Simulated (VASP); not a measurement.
# Ge: relaxed cell and band gap, by functional

Ge, Fd-3m (no. 227), 2 atoms in the cell.

| Functional | Volume (Å³/atom) | Change from the starting volume (fraction) | Gap, path and mesh (eV) |
|---|---|---|---|
| LDA | 22.25 | -0.017 | 0.01 |
| LDA (PW92) | 22.22 | -0.018 | 0.02 |
| LDA (Hedin-Lundqvist) | 22.27 | -0.016 | 0.01 |
| LDA (Wigner) | 23.09 | 0.020 | 0.00 |
| Slater exchange only | 23.84 | 0.053 | 0.00 |
| PBE exchange only | 28.80 | 0.272 | 0.00 |
| PBE | 23.93 | 0.057 | 0.00 |
| PBEsol | 22.86 | 0.010 | 0.00 |
| RPBE | 24.61 | 0.087 | 0.00 |

Limits: rows 4, 5, 6, 7, 8, 9: A zero gap at this level doesn't show that the crystal is a metal.

## Input of the first row

INCAR.step1:
```
  ALGO = Normal
  EDIFF = 1E-7
  EDIFFG = -0.005
  ENCUT = 600
  GGA = CA
  GGA_COMPAT = F
  IBRION = 2
  ISIF = 3
  ISMEAR = 0
  LASPH = T
  LCHARG = F
  LREAL = F
  LWAVE = F
  NELM = 150
  NSW = 60
  PREC = Accurate
  SIGMA = 0.02
```

INCAR.step2, as INCAR.step1 but for:
```
- NSW = 60
+ NSW = 40
```

INCAR.step3, as INCAR.step2 but for:
```
- EDIFFG = -0.005
- IBRION = 2
- ISIF = 3
- NSW = 40
+ ISIF = 2
+ NBANDS = 21
```

KPOINTS:
```
k-points
0
Gamma
  6 6 6
```

KPOINTS_OPT:
```
path GXWKGLUWLK,UX
8
line-mode
reciprocal
 0.0000000000  0.0000000000  0.0000000000  G
 0.5000000000  0.0000000000  0.5000000000  X

 0.5000000000  0.0000000000  0.5000000000  X
 0.5000000000  0.2500000000  0.7500000000  W

 0.5000000000  0.2500000000  0.7500000000  W
 0.3750000000  0.3750000000  0.7500000000  K

 0.3750000000  0.3750000000  0.7500000000  K
 0.0000000000  0.0000000000  0.0000000000  G

 0.0000000000  0.0000000000  0.0000000000  G
 0.5000000000  0.5000000000  0.5000000000  L

 0.5000000000  0.5000000000  0.5000000000  L
 0.6250000000  0.2500000000  0.6250000000  U

 0.6250000000  0.2500000000  0.6250000000  U
 0.5000000000  0.2500000000  0.7500000000  W

 0.5000000000  0.2500000000  0.7500000000  W
 0.5000000000  0.5000000000  0.5000000000  L

 0.5000000000  0.5000000000  0.5000000000  L
 0.3750000000  0.3750000000  0.7500000000  K

 0.6250000000  0.2500000000  0.6250000000  U
 0.5000000000  0.0000000000  0.5000000000  X
```

POSCAR.step1:
```
Ge
1.0
    0.0000000000      2.8289100000      2.8289100000
    2.8289100000      0.0000000000      2.8289100000
    2.8289100000      2.8289100000      0.0000000000
Ge
2
Direct
    0.7500000000      0.7500000000      0.7500000000
    0.5000000000      0.5000000000      0.5000000000
```

Commands (each step's output is kept before the next begins):
```
cat potpaw_LDA.64/Ge_d/POTCAR > POTCAR
cp INCAR.step1 INCAR
cp POSCAR.step1 POSCAR
mpirun -np 1 vasp_std > vasp.out
cp CONTCAR POSCAR
rm WAVECAR CHG
cp INCAR.step2 INCAR
mpirun -np 1 vasp_std > vasp.out
cp CONTCAR POSCAR
rm WAVECAR CHG
cp INCAR.step3 INCAR
mpirun -np 1 vasp_std > vasp.out
```

Changes of the last row against the first:
```
(all steps)
- GGA = CA
+ GGA = RP
- cat potpaw_LDA.64/Ge_d/POTCAR > POTCAR
+ cat potpaw_PBE.64/Ge_d/POTCAR > POTCAR
```

VASP 6.6.1 took 143 s on 1 core (AMD EPYC 7R43 (Zen 3)), a shared host.
